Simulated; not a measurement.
# Pd, bcc: geometry optimisation

The calculation used DFT, RPBE, plane waves (420 eV) with PAW, scalar-relativistic. The PAW files were generated under PBE, with cores re-solved for the functional.

k-point mesh 10×10×10, Fermi-Dirac smearing 0.05 eV, starting moments 0.50, -0.50 μB. Cell and atoms relax.

Starting structure:

```
Pd
1.0
     3.08734    0.00000    0.00000
     0.00000    3.08734    0.00000
     0.00000    0.00000    3.08734
Pd
2
Direct
  0.00000 0.00000 0.00000
  0.50000 0.50000 0.50000
```

Question: What cell does the relaxation end in?

Answer: Im-3m with a = 3.168 Å; 15.90 Å³ per atom against 14.71 at the start (8.0 %).

Question: How much energy does the relaxation gain?

Answer: 46.5 meV per atom.

Path of the relaxation (the plane waves are chosen anew near the end, which can shift the energy a little):

```json
{"step": "0", "E − E(final) (meV/atom)": "46.52", "V (Å³/atom)": "14.714", "P (GPa)": "13.74", "max force (eV/Å)": "0.000"}
{"step": "1", "E − E(final) (meV/atom)": "13.46", "V (Å³/atom)": "16.599", "P (GPa)": "-5.55", "max force (eV/Å)": "0.000"}
{"step": "2", "E − E(final) (meV/atom)": "0.79", "V (Å³/atom)": "16.009", "P (GPa)": "-0.99", "max force (eV/Å)": "0.000"}
{"step": "3", "E − E(final) (meV/atom)": "0.39", "V (Å³/atom)": "15.897", "P (GPa)": "0.00", "max force (eV/Å)": "0.000"}
{"step": "4", "E − E(final) (meV/atom)": "0.00", "V (Å³/atom)": "15.897", "P (GPa)": "-0.05", "max force (eV/Å)": "0.000"}
```

Question: Which magnetic state does it end in?

Answer: non-magnetic.

The RPBE relaxation behind this (2 atoms in its input) needed 8.4 s of wall time on 2 threads of Intel Xeon Platinum 8488C (Sapphire Rapids). The host was shared, and the program was a development build.
